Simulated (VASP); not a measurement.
# Cu: energy along a vibration (SMASS = -2)

Cu, P4/nmm (no. 129), 2 atoms in the cell. R2SCAN, energy along a line of displacements; PAW potentials Cu (PBE set).

Mode: longitudinal mode at X; Step along the mode (Å): 0.01.

## Input

INCAR:
```
METAGGA = R2SCAN
LMIXTAU = T
PREC = Accurate
ENCUT = 450
EDIFF = 1E-7
ALGO = Normal
LREAL = F
LASPH = T
ISMEAR = 1
SIGMA = 0.15
ISYM = 0
LWAVE = F
LCHARG = F
IBRION = 0
SMASS = -2
POTIM = 1
NSW = 9
NELMIN = 4
KPAR = 2
```

KPOINTS:
```
Automatic mesh
0
Gamma
  15 15 11
  0 0 0
```

POSCAR:
```
Cu
1.0
    1.8075000000      1.8075000000      0.0000000000
   -1.8075000000      1.8075000000      0.0000000000
    0.0000000000      0.0000000000      3.6150000000
Cu
2
Direct
    0.0000000000      0.0000000000     -0.0055325035
    0.5000000000      0.5000000000      0.5055325035

    0.0000000000   0.0000000000   0.0050000000
    0.0000000000   0.0000000000  -0.0050000000
```

Commands:
```
cat potpaw_PBE.64/Cu/POTCAR > POTCAR
mpirun -np 2 vasp_std > vasp.out
```

## Result

- Harmonic frequency (THz, negative if unstable): 6.83
- Force constant (eV/Å²): 6.07
- Cubic term (eV/Å³): 0.0
- Quartic term (eV/Å⁴): 50

Energy along the mode:

| Displacement (Å) | Energy (meV) |
|---|---|
| -0.040 | 4.982 |
| -0.030 | 2.771 |
| -0.020 | 1.220 |
| -0.010 | 0.303 |
| 0.000 | 0.000 |
| 0.010 | 0.303 |
| 0.020 | 1.220 |
| 0.030 | 2.771 |
| 0.040 | 4.982 |

OSZICAR:
```
N       E                     dE             d eps       ncg     rms          rms(c)
DAV:   1     0.103304898891E+03    0.10330E+03   -0.10214E+04 39387   0.242E+03
DAV:   2    -0.223912643124E+02   -0.12570E+03   -0.12129E+03 37196   0.319E+02
DAV:   3    -0.267218832656E+02   -0.43306E+01   -0.42188E+01 45247   0.925E+01
DAV:   4    -0.267581141317E+02   -0.36231E-01   -0.36225E-01 45553   0.824E+00
DAV:   5    -0.267586911801E+02   -0.57705E-03   -0.57704E-03 50562   0.865E-01    0.110E+01
DAV:   6    -0.229961685465E+02    0.37625E+01   -0.24722E+01 38799   0.147E+02    0.740E+00
DAV:   7    -0.216461489756E+02    0.13500E+01   -0.46564E+00 39597   0.593E+01    0.557E-01
DAV:   8    -0.216646381355E+02   -0.18489E-01   -0.21899E-01 50479   0.127E+01    0.133E+00
DAV:   9    -0.216333222916E+02    0.31316E-01   -0.65628E-02 48302   0.758E+00    0.102E-01
DAV:  10    -0.216357870464E+02   -0.24648E-02   -0.16793E-02 47920   0.218E+00    0.499E-02
DAV:  11    -0.216373410569E+02   -0.15540E-02   -0.36582E-04 47647   0.310E-01    0.570E-02
DAV:  12    -0.216377903575E+02   -0.44930E-03   -0.37227E-04 46228   0.334E-01    0.422E-02
[... left out ...]
      7 T=  1274. E= -.21476911E+02 F= -.21641563E+02 E0= -.21641256E+02  EK= 0.16465E+00 SP= 0.00E+00 SK= 0.00E+00
      8 T=  1274. E= -.21475360E+02 F= -.21640012E+02 E0= -.21639702E+02  EK= 0.16465E+00 SP= 0.00E+00 SK= 0.00E+00
[... last step whole ...]
       N       E                     dE             d eps       ncg     rms          rms(c)
DAV:   1    -0.216378006585E+02    0.22110E-02   -0.23240E-03 39827   0.976E-01    0.423E-04
DAV:   2    -0.216378008104E+02   -0.15191E-06   -0.73906E-07 40332   0.982E-03    0.272E-04
DAV:   3    -0.216378008523E+02   -0.41925E-07   -0.84478E-08 29336   0.714E-03    0.314E-04
DAV:   4    -0.216378008532E+02   -0.82946E-09   -0.34589E-08 18864   0.696E-03
      9 T=  1274. E= -.21473149E+02 F= -.21637801E+02 E0= -.21637488E+02  EK= 0.16465E+00 SP= 0.00E+00 SK= 0.00E+00
```

Limits: NELMIN = 4 forces that many electronic steps, so a loose EDIFF looks better here than it is.

VASP 6.6.1 took 1424 s on 2 cores (Intel Xeon Platinum 8488C (Sapphire Rapids)), a shared host.
